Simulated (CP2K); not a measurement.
The system is ZrO2.

```
Zr O
1.0
     4.24377    0.00000    0.00000
    -2.81187    3.17852    0.00000
     0.00000    0.00000    5.43445
Zr O
2 4
Direct
  0.62181 0.37819 0.75000
  0.37819 0.62181 0.25000
  0.00000 0.00000 0.00000
  0.00000 0.00000 0.50000
  0.30686 0.69314 0.75000
  0.69314 0.30686 0.25000
```

The cell was built by a generator and needn't be a form met in nature.

Program: CP2K 2026.2. Alike in all runs: task single point; level PBE; no spin polarisation; cell as given; k mesh 8 × 8 × 5; smearing fermi-dirac 0.05 eV. Hardware: 1 thread of AMD EPYC 9R45 96-Core Processor (Zen 5) (shared host).

Problem. Order these runs on this cell by their wall time, lowest first.
A. potentials or basis POTENTIAL_UZH Zr GTH-PBE-q12, O GTH-PBE-q6; ccGRB-D basis
B. potentials or basis GTH_POTENTIALS Zr GTH-PBE-q12, O GTH-PBE-q6; DZVP-MOLOPT-SR-GTH basis
C. potentials or basis GTH_POTENTIALS Zr GTH-PBE-q12, O GTH-PBE-q6; TZVP-MOLOPT-SR-GTH, TZVP-MOLOPT-GTH basis

Solution. A (41 s), B (110 s), C (240 s).
